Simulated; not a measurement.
CoS2: single point with PBEsol+U

Crystal: CoS2.

```
Co S
1.0
     0.00000    2.85215    2.85215
     2.85215    0.00000    2.85215
     2.85215    2.85215    0.00000
Co S
1 2
Cartesian
  0.0000 0.0000 0.0000
  1.4261 1.4261 1.4261
  4.2782 4.2782 4.2782
```

Measurements of this composition are mostly on another form, of space group No. 205.

* Program: an electronic-structure code
* Task: single point
* Functional: PBEsol
* Potentials or basis: built-in PAW
* Cutoff: 420 eV (not typed: the program's choice for these potentials)
* k mesh: 6 × 6 × 6
* Occupations: gaussian, width 0.05 eV
* Spin: collinear spin, ferromagnetic start
* Starting moments: [3.0, 0.0, 0.0] μB
* Fixed moment: 3 μB
* Hubbard terms: Co d U = 4 eV

* Pressure: 4.6 GPa
* Net moment: 3.00 μB per cell
* Absolute moment: 3.01 μB per cell
* Site moments: Co +2.30; S +0.25 μB

Eigenvalues of the final occupation matrices:
```tsv
site	spin	trace	eigenvalues
site 1	1	4.91	0.98 0.98 0.98 0.99 0.99
site 1	2	2.64	0.23 0.23 0.23 0.97 0.97
```

Run time: 6.9 s on 2 threads of Arm Neoverse V1, on a shared host, peak memory 0.46 GiB.

Caveat: the magnetic or orbital state may not be the lowest; the total moment is fixed, so each spin has its own Fermi level; a cell with one magnetic atom can't hold antiferromagnetic order, which such compounds often take; the PAW data sets come from PBE, with cores solved anew for the run's functional, which leaves a small shift of forces and pressure; the thresholds are loose for stress. The state reached can hang on the start; a lower one may exist.
